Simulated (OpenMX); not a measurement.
Here is an OpenMX 3.8.5 calculation.

File BPt.dat:

```
System.CurrrentDirectory             ./
System.Name                          BPt
DATA.PATH                            ./DFT_DATA13
level.of.stdout                      1
level.of.fileout                     1
Species.Number                       2
<Definition.of.Atomic.Species
  B   B7.0-s2p2d1            B_PBE13
  Pt  Pt7.0-s3p2d2f1         Pt_PBE13
Definition.of.Atomic.Species>

Atoms.Number                         2
Atoms.SpeciesAndCoordinates.Unit     FRAC
<Atoms.SpeciesAndCoordinates
    1  B     0.5000000000    0.5000000000    0.0000000000   1.500  1.500
    2  Pt    0.0000000000    0.0000000000    0.0000000000   8.000  8.000
Atoms.SpeciesAndCoordinates>

Atoms.UnitVectors.Unit               Ang
<Atoms.UnitVectors
    -1.6113195500    1.6113195500    2.2516265200
     1.6113195500   -1.6113195500    2.2516265200
     1.6113195500    1.6113195500   -2.2516265200
Atoms.UnitVectors>

scf.XcType                           GGA-PBE
scf.SpinPolarization                 off
scf.ElectronicTemperature            580.226
scf.energycutoff                     400.0
scf.maxIter                          100
scf.EigenvalueSolver                 band
scf.Kgrid                            9 9 9
scf.Mixing.Type                      rmm-diisk
scf.Init.Mixing.Weight               0.05
scf.Min.Mixing.Weight                0.001
scf.Max.Mixing.Weight                0.3
scf.Mixing.History                   25
scf.Mixing.StartPulay                8
scf.criterion                        1.0e-8
scf.stress.tensor                    on
MD.Type                              nomd
Band.dispersion                      on
Band.Nkpath                          11
<Band.kpath
   11   0.000000  0.000000  0.000000    0.000000  0.000000  0.500000  G X
    6   0.000000  0.000000  0.500000   -0.256059  0.256059  0.500000  X Y
    4  -0.256059  0.256059  0.500000   -0.378030  0.378030  0.378030  Y S
   12  -0.378030  0.378030  0.378030    0.000000  0.000000  0.000000  S G
   11   0.000000  0.000000  0.000000    0.500000  0.500000 -0.500000  G Z
    4   0.500000  0.500000 -0.500000    0.378030  0.621970 -0.378030  Z S1
    7   0.378030  0.621970 -0.378030    0.000000  0.500000  0.000000  S1 N
    8   0.000000  0.500000  0.000000    0.250000  0.250000  0.250000  N P
    8   0.250000  0.250000  0.250000    0.500000  0.500000 -0.256059  P Y1
    5   0.500000  0.500000 -0.256059    0.500000  0.500000 -0.500000  Y1 Z
    6   0.000000  0.000000  0.500000    0.250000  0.250000  0.250000  X P
Band.kpath>
```

Potentials or basis: OpenMX 2013 PBE set, B7.0-s2p2d1, Pt7.0-s3p2d2f1, grid cutoff 400 Ry.

Command:

```bash
$ openmx BPt.dat -nt 1 > BPt.std
```

(1) Estimate the Mulliken charges.

(2) Estimate the pressure.

Answers

(1) B +0.41; Pt -0.41 e.

(2) 0.1 GPa.

Caveat: spin-orbit coupling is left out, which moves the levels of the heavy elements; the basis of atomic orbitals isn't converged, which shifts pressures, moduli and gaps.

The PBE band structure behind this (2 atoms in its input) took 2 min of wall time on one thread of Arm Neoverse V2. The host was shared with other jobs, which can slow a run.
